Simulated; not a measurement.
**MoWSe4: band edges up the ladder**

An exercise on one series of results from a longer session: the logs are not shown, and one member is left open.

Computed with an electronic-structure code (DFT PBE+D3(BJ), scalar-relativistic, plane waves, PAW, unless a step's input says otherwise).

That is the level of the relaxation; later steps name their own.

**The system as given**

The structure is orthorhombic, space group Pmmn (No. 59). Conventional cell: a = 3.292 Å, b = 12.914 Å, c = 5.701 Å, α = 90.00°, β = 90.00°, γ = 90.00°. W (site symmetry mm2) is surrounded by 6 Se at 2.49 Å. Mo (site symmetry mm2) is surrounded by 6 Se at 2.49 Å. Se (site symmetry m) is surrounded by 2 W at 2.49 Å and 1 Mo at 2.49 Å. Se (site symmetry m) has 2 Mo at 2.49 Å and 1 W at 2.49 Å as nearest neighbours.

Coordinates:

```cif
data_structure
_symmetry_space_group_name_H-M 'Pmmn:1'
_symmetry_Int_Tables_number 59
_cell_length_a 3.2916
_cell_length_b 12.9143
_cell_length_c 5.7013
_cell_angle_alpha 90.000
_cell_angle_beta 90.000
_cell_angle_gamma 90.000
_cell_volume 242.36
loop_
_atom_site_label
_atom_site_type_symbol
_atom_site_symmetry_multiplicity
_atom_site_Wyckoff_symbol
_atom_site_fract_x
_atom_site_fract_y
_atom_site_fract_z
_atom_site_occupancy
W1 W 2 a 0.00000 0.00000 0.41667 1
Mo1 Mo 2 b 0.50000 0.00000 0.91667 1
Se1 Se 4 e 0.00000 0.37500 0.41667 1
Se2 Se 4 e 0.50000 0.37500 0.91667 1
```

Set-up of the first run:

(A quick probe on a coarse mesh, which set the mesh and smearing, is not shown.)

input.yaml

```yaml
crystal:
  lattice:
    - [3.29163608, 0.0, 0.0]
    - [-3.29163608, 5.70128094, 0.0]
    - [0.0, 0.0, 12.91426566]
  atoms:
    - { symbol: W, position: [0.33333333, 0.33333333, 0.25] }
    - { symbol: Mo, position: [0.33333333, 0.83333333, 0.25] }
    - { symbol: W, position: [0.66666667, 0.16666667, 0.75] }
    - { symbol: Mo, position: [0.66666667, 0.66666667, 0.75] }
    - { symbol: Se, position: [0.33333333, 0.33333333, 0.625] }
    - { symbol: Se, position: [0.33333333, 0.83333333, 0.625] }
    - { symbol: Se, position: [0.66666667, 0.16666667, 0.125] }
    - { symbol: Se, position: [0.66666667, 0.66666667, 0.125] }
    - { symbol: Se, position: [0.33333333, 0.33333333, 0.875] }
    - { symbol: Se, position: [0.33333333, 0.83333333, 0.875] }
    - { symbol: Se, position: [0.66666667, 0.16666667, 0.375] }
    - { symbol: Se, position: [0.66666667, 0.66666667, 0.375] }
basis:
  ecutwfc: 420
kpoints:
  mp_grid: { grid: [8, 8, 2] }
hamiltonian:
  xc: pbe
  dispersion: d3bj
scf:
  occupations: { method: gaussian, width: 0.1 }
output:
  forces: true
  stress: true
  eigenvalues: true
relax:
  adjacent_minimum: "off"
  f_tol: 0.05
  max_steps: 80
  cell: { stress_tol: 0.5 }
```

Launch:

```bash
dft run input.yaml --threads 4 --pin off --max-ram 10240MiB --backend cpu --events-out ev --progress --plain --runs-dir out
```

Among the steps run: Rough relaxation on the coarse mesh; The relaxation; Band edges over the whole zone; Levels with PBE+D3(BJ); Levels with PBE+D3(BJ) on the hybrid's mesh; Levels with HSE06; The run at PBE+D3(BJ), spin-orbit coupling.

One table of the session follows, with a row left open; its other results are not shown here.

| level | gap (eV) | least direct gap (eV) |
| --- | --- | --- |
| PBE+D3(BJ) | 0.79 | 1.19 |
| PBE+D3(BJ) on the hybrid's mesh | 0.79 | 1.08 |
| HSE06 | ? | ? |
| PBE+D3(BJ), spin-orbit coupling | 0.75 | 1.12 |

Estimate the missing values for HSE06.

**Answer.** gap (eV): 1.27; least direct gap (eV): 1.56. In the column «gap (eV)» it is the highest.

Gaps are by band count over the mesh and the named points; a gap of 0 means that the bands overlap or touch.

Caveats from the session: Only the runs so marked include spin-orbit coupling; the others lack it, which matters for elements this heavy.

Timing: 8 timed runs behind this (inputs of 12 atoms) took 11 s to 5.4 min of wall time each (median 2.2 min), on 4 threads of Intel Xeon at 2.7 GHz. Among them: PBE+D3(BJ) single point, 18 s; PBE+D3(BJ) cell relaxation (2 runs), 2.6 to 2.7 min each. The times give a sense of scale, and aren't a controlled comparison. The hosts were shared with other jobs. The program was a development build.
